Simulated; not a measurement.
Input

```yaml
crystal:
  lattice:
    - [-1.9273826823, 1.9271683508, 1.3330262823]
    - [1.9271683508, -1.9273826823, 1.3330262823]
    - [3.1729257725, 3.1729257725, -1.3334188308]
  atoms:
    - { symbol: Mo, position: [0.9999613809, 3.86191e-05, 1.0] }
    - { symbol: Mo, position: [0.7500386191, 0.2499613809, 0.5] }
hamiltonian:
  xc: rpbe
  pseudopotentials:
    kind: paw
    paw:
      Mo: "pseudopotentials/Mo.paw"
basis:
  ecutwfc: 420
  fft_grid_basis: typed
kpoints:
  mp_grid: { grid: [22, 22, 12], shift: [0, 0, 0] }
magnetization:
  spin_polarized: false
scf:
  occupations: { method: fermi_dirac, width: 0.1 }
```

and its output:

```
Engine: dft, x86_64-unknown-linux-gnu
Pseudopotentials: kind: paw
Pseudopotential: Mo, paw, valence charge 14, recommended cutoff 420 eV (normal) 
Functional definition: RPBE
  parameter kappa = 0.804
  parameter beta = 0.06672455060314922
  exchange = rpbe_x(kappa = kappa, mu = beta*pi^2/3)
  correlation = pbe_c(beta = beta)
Crystal: 2 atoms, lattice volume = 32.605 Å³
Basis set: ecut = 420 eV, 619 PW (Γ)
Bands: 18, of which v1, the nominal top of the filled ones, is band 14 counted from 1 (13 counted from 0)
Symmetry: 4 space group operations
Space group: C2/c (ITA 15), of the structure as read, at distance tolerance 3.2e-5 Å
k-points: 1531 of 5808
Non-local potential: Mo, projectors of the file, l = 0: 3, l = 1: 2, l = 2: 2, l = 3: 1
PAW form: soft (Blöchl's): semilocal exchange-correlation on the pseudo side does not see the compensation charge
PAW frozen core: Mo, regenerated for the run's functional, and the local potential with it (the file was generated under x = pbe(κ = 0.804, μ = 0.2195149727645171), c = pbe(β = 0.06672455060314922))
PAW one-centre angular grid: Mo, 590 points (default); XC on 64 Gauss nodes
Initial density: superposition of atomic densities (neutral atoms: chi_scale 0, normalization atom), corrected by the library's trained network
Initial wavefunctions: pseudopotential atomic-orbital guess
Functional: x = rpbe, c = pbe(β = 0.06672455060314922)
SCF iter   1: F=—  HF=-9925.627981 eV  |F-HF|=—  |Δ(HF+E_count)|=         —  Δρ=4.80e-3  dr2=2.41e-3  ethr=1.77e-3  ⟨swp⟩=5.1  Hψ=122820  notcnv=0
SCF iter   2: F=—  HF=-9925.628105 eV  |F-HF|=—  |Δ(HF+E_count)|=   1.24e-4  Δρ=2.73e-3  dr2=8.03e-4  ethr=8.61e-6  ⟨swp⟩=1.6  Hψ=45759  notcnv=0
SCF iter   3: F=—  HF=-9925.628248 eV  |F-HF|=—  |Δ(HF+E_count)|=   1.43e-4  Δρ=3.04e-4  dr2=2.19e-5  ethr=2.87e-6  ⟨swp⟩=2.6  Hψ=40645  notcnv=0
SCF iter   4: F=—  HF=-9925.628242 eV  |F-HF|=—  |Δ(HF+E_count)|=   6.62e-6  Δρ=7.02e-5  dr2=9.27e-7  ethr=7.84e-8  ⟨swp⟩=2.0  Hψ=48535  notcnv=0
iter 5 did not close the SCF: its close was put off for the readings that it lacked (scf_convergence_deferred on its scf_iter line)
SCF iter   5: F=-9925.628242 eV  HF=-9925.628242 eV  |F-HF|=2.89e-8  |Δ(HF+E_count)|=   2.37e-7  Δρ=1.95e-5  dr2=8.30e-8  ethr=3.31e-9  ⟨swp⟩=2.5  Hψ=37660  notcnv=0
SCF iter   6: F=-9925.628242 eV  HF=-9925.628242 eV  |F-HF|=1.24e-9  |Δ(HF+E_count)|=  7.17e-10  Δρ=3.06e-6  dr2=2.12e-9  ethr=2.97e-10  ⟨swp⟩=1.0  Hψ=83468  notcnv=0
SCF 1 converged in 6 iterations: F = -9925.628242 eV  dr2 = 2.12e-9
SCF converged after 6 iterations
Free energy (F): -9925.628242 eV
Harris-Foulkes:  -9925.628242 eV  (|F-HF|=1.24e-9)
Internal energy: -9925.578290 eV  (E = F + TS)
E sigma→0 (E₀):  -9925.603266 eV
Entropy (-TS):   -0.049952 eV (-24.976 meV/atom)
Fermi energy:    19.970041 eV
--- Per-component energies (eV) ---
  E_band       = -133.787878
  E_kinetic    = 880.389655
  E_local      = -1643.285810  (includes V_loc(G=0)·N_el)
  E_nonlocal   = 284.067891
  E_hartree    = 544.209529
  E_xc         = -366.677965
  E_vxc        = -457.018714  (∫ρ·V_xc dr)
  E_paw        = -6416.128963  (= ΣΔE_a)
  E_vpaw       = -286.358044  (= ΣTr[D̂ρ^β])
  E_aug_tail   = 0.000097  (compensation charges beyond the density's cutoff)
  E_ewald      = -3207.970560
  E_core_change = -0.182165  (= ΣΔE_core)
  E_smearing   = -0.049952  (= −TS)
  E_closure    = 0.000000  (closes the sum)
  Σ components = -9925.628242   (vs F -9925.628242, Δ=0.00e0)
```

The run behind this (2 atoms in its input) took 17 s (wall time) on 2 threads (processor not recorded). The program was a development build.
